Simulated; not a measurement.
Theory: DFT PBE, scalar-relativistic, plane waves, PAW. All cells share a 420 eV cutoff and Γ-centred k meshes spaced at most about 0.3 Å⁻¹ (2π included). No spin polarisation in the final relaxations.

All energies are static (0 K, no zero-point motion).

Two forms of GaBAs2 were relaxed alike.

1.

```cif
data_structure
_symmetry_space_group_name_H-M 'P-4m2'
_symmetry_Int_Tables_number 115
_cell_length_a 3.6874
_cell_length_b 3.6874
_cell_length_c 5.4200
_cell_angle_alpha 90.000
_cell_angle_beta 90.000
_cell_angle_gamma 90.000
_cell_volume 73.70
loop_
_atom_site_label
_atom_site_type_symbol
_atom_site_symmetry_multiplicity
_atom_site_Wyckoff_symbol
_atom_site_fract_x
_atom_site_fract_y
_atom_site_fract_z
_atom_site_occupancy
Ga1 Ga 1 a 0.00000 0.00000 0.00000 1
B1 B 1 c 0.50000 0.50000 0.50000 1
As1 As 2 g 0.00000 0.50000 0.71199 1
```

2.

```cif
data_structure
_symmetry_space_group_name_H-M 'P3m1'
_symmetry_Int_Tables_number 156
_cell_length_a 3.7056
_cell_length_b 3.7056
_cell_length_c 6.2393
_cell_angle_alpha 90.000
_cell_angle_beta 90.000
_cell_angle_gamma 120.000
_cell_volume 74.19
loop_
_atom_site_label
_atom_site_type_symbol
_atom_site_symmetry_multiplicity
_atom_site_Wyckoff_symbol
_atom_site_fract_x
_atom_site_fract_y
_atom_site_fract_z
_atom_site_occupancy
Ga1 Ga 1 b 0.33333 0.66667 0.00370 1
B1 B 1 c 0.66667 0.33333 0.50452 1
As1 As 1 b 0.33333 0.66667 0.39932 1
As2 As 1 c 0.66667 0.33333 0.84046 1
```

Question: Which would you expect to be lower, and how large is the difference?

Answer: Cell 1 is lower, by 47 meV/atom. Cell 1 has Ga and B ordered on zinc blende sites, space group P-4m2 (No. 115), 18.4 Å³/atom and a gap of 0.42 eV on its mesh; cell 2 has Ga and B ordered on wurtzite sites, space group P3m1 (No. 156), 18.5 Å³/atom and a gap of 0.06 eV. In cell 1, Ga has 4 As at 2.42 Å; B has 4 As at 2.17 Å; As is surrounded by 2 B at 2.17 Å and 2 Ga at 2.42 Å. In cell 2, Ga has 4 As at 2.37–2.47 Å; B has 1 As at 2.10 Å and 3 As at 2.24 Å; As on its first site is surrounded by 3 B at 2.24 Å and 1 Ga at 2.47 Å; 1 more site not described. Both come from invented guesses.

Kohn–Sham gaps at this level usually fall short of measured ones. Cells relaxed within their symmetry can be saddle points.

Time and hardware: of two of the runs behind this (PBE cell relaxation; inputs of 4 atoms), the shorter took 80 s of wall time and the longer 85 s, on one thread of Intel Xeon Platinum 8259CL (Skylake/Cascade Lake). Launch command: `dft run input.yaml --threads 1 --pin off --max-ram 2560MiB --backend cpu --events-out ev --progress --plain --runs-dir out`. The hosts were shared, and the program was a development build.
